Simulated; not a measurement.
KMnSb: settings compared

The command:

```bash
dft run input.yaml --threads 1 --pin off --max-ram 2560MiB --backend cpu --events-out ev --progress --plain --runs-dir out
```

Input:

```yaml
crystal:
  lattice:
    - [4.567723, 0.0, 0.0]
    - [0.0, 4.567723, 0.0]
    - [0.0, 0.0, 8.168994]
  atoms:
    - { symbol: Sb, position: [0.0, 0.5, 0.178] }
    - { symbol: Sb, position: [0.5, 0.0, 0.822] }
    - { symbol: K, position: [0.0, 0.5, 0.646] }
    - { symbol: K, position: [0.5, 0.0, 0.354] }
    - { symbol: Mn, position: [0.0, 0.0, 0.0] }
    - { symbol: Mn, position: [0.5, 0.5, 0.0] }
  symmetry: { tolerance: 0.0003 }
kpoints:
  mp_grid: { grid: [4, 4, 3], shift: [0, 0, 0] }
magnetization:
  spin_polarized: false
scf:
  occupations: { method: fermi_dirac, width: 0.0661 }
hamiltonian:
  pseudopotentials: { kind: paw }
  xc: pbe
basis:
  ecutwfc: 420
output:
  forces: true
  stress: true
  eigenvalues: true
```

Origin of the cell: a known structure type with other elements, at an estimated volume, so it need not be a known compound.

Output of this run (shortened):

```
Pseudopotentials: kind: paw
Pseudopotential: Sb, paw, valence charge 15, recommended cutoff 420 eV (normal), Sb.paw
Pseudopotential: K, paw, valence charge 9, recommended cutoff 420 eV (normal), K.paw
Pseudopotential: Mn, paw, valence charge 15, recommended cutoff 420 eV (normal), Mn.paw
Functional definition: PBE
  exchange = pbe_x(kappa = kappa, mu = beta*pi^2/3)
  correlation = pbe_c(beta = beta)
Crystal: 6 atoms, lattice volume = 170.439 Å³
Basis set: ecut = 420 eV, 3379 PW (Γ), exchange–correlation on 64×64×120 points (8 copies of the dense FFT grid, shifted against one another)
Bands: 47, of which v1, the nominal top of the filled ones, is band 39 counted from 1 (38 counted from 0)
Symmetry: 16 space group operations
Space group: P4/nmm (ITA 129), of the structure as read, at distance tolerance 1.7e-3 Å
[… 7 lines left out …]
Initial density: superposition of atomic densities (neutral atoms: chi_scale 0, normalization atom), corrected by the library's trained network
Functional: x = pbe(κ = 0.804, μ = 0.219515), c = pbe(β = 0.066725)
SCF iter   1: F=—  HF=-23840.919409 eV  Δρ=3.08e-3  dr2=1.47e-2
SCF iter   2: F=—  HF=-23840.921234 eV  Δρ=2.75e-3  dr2=4.15e-3
SCF iter   3: F=—  HF=-23840.922185 eV  Δρ=3.98e-3  dr2=8.84e-3
SCF iter   4: F=—  HF=-23840.920487 eV  Δρ=4.69e-4  dr2=3.08e-4
SCF iter   5: F=—  HF=-23840.920486 eV  Δρ=1.53e-4  dr2=1.28e-5
SCF iter   6: F=—  HF=-23840.920517 eV  Δρ=4.25e-5  dr2=2.51e-6
SCF iter   7: F=-23840.920517 eV  HF=-23840.920517 eV  Δρ=6.85e-6  dr2=8.43e-8
SCF 1 converged in 7 iterations: F = -23840.920517 eV  dr2 = 8.43e-8
SCF converged after 7 iterations
Free energy (F): -23840.920517 eV
Harris-Foulkes:  -23840.920517 eV  (|F-HF|=2.73e-8)
Internal energy: -23840.714752 eV  (E = F + TS)
E sigma→0 (E₀):  -23840.817635 eV
Entropy (-TS):   -0.205765 eV (-34.294 meV/atom)
Fermi energy:    7.844742 eV
--- Per-component energies (eV) ---
  E_band       = -1209.809463
  E_kinetic    = 1532.619303
  E_local      = -12124.114339  (includes V_loc(G=0)·N_el)
  E_nonlocal   = 1242.014434
  E_hartree    = 5304.266121
  E_xc         = -770.683425
  E_vxc        = -808.300360  (∫ρ·V_xc dr)
  E_paw        = -13322.983443  (= ΣΔE_a)
  E_vpaw       = -1660.533197  (= ΣTr[D̂ρ^β])
  E_aug_tail   = -0.000029  (compensation charges beyond the density's cutoff)
  E_ewald      = -5701.833373
  E_smearing   = -0.205765  (= −TS)
  Σ components = -23840.920517   (vs F -23840.920517, Δ=0.00e0)
--- Forces (eV/Å), atoms counted from 1 ---
  atom   1  Sb     0.000000     0.000000    -1.032664
  atom   2  Sb     0.000000     0.000000     1.032664
  atom   3  K      0.000000     0.000000     0.273333
  atom   4  K      0.000000     0.000000    -0.273333
  atom   5  Mn     0.000000     0.000000     0.000000
  atom   6  Mn     0.000000     0.000000     0.000000
  max |Σ_I F_I| component: 1.39e-16 eV/Å
--- Stress (GPa, compression-positive) ---
       -5.979513       0.000000       0.000000
        0.000000      -5.979513       0.000000
        0.000000       0.000000      -3.509691
  P = ⅓ Tr σ = -5.1562 GPa (-51.562 kbar)
```

The same input was run again with these changes:

1. `accuracy` default → high
2. `kpoints.mp_grid.grid` [4, 4, 3] → [5, 5, 4]
3. `hamiltonian.xc` pbe → pbesol; `scf.occupations.width` 0.0661 → 0.1
4. `scf.occupations.width` 0.0661 → 0.01; `scf.convergence.dr2_threshold` default → 1.0e-09; `scf.initial_density.chi_scale` default → 0.0

```
 run        end  SCF iterations  P (GPa)  max force component (eV/Å)  moment (μB)  ΔE(σ→0) (meV/atom)
base  converged               7    -5.16                       1.033            –                   0
   1  converged              11    -5.16                       1.033            –                0.00
   2  converged               8    -5.17                       1.044            –                0.05
   3  converged               8    -7.20                       1.342            –                   –
   4  converged              14    -5.25                       0.987            –                4.04
```

Energies are compared only where functional, datasets, charge and starting cell are the same.

Caveats of the base run: no spin polarisation, so a magnetic state may lie lower; no spin-orbit coupling, though heavy elements are present; the k mesh is coarse if the cell is a metal.

The base run took 7 s on 1 thread of Arm Neoverse V1 (shared host), peak memory 0.43 GiB, from the program's own first density.
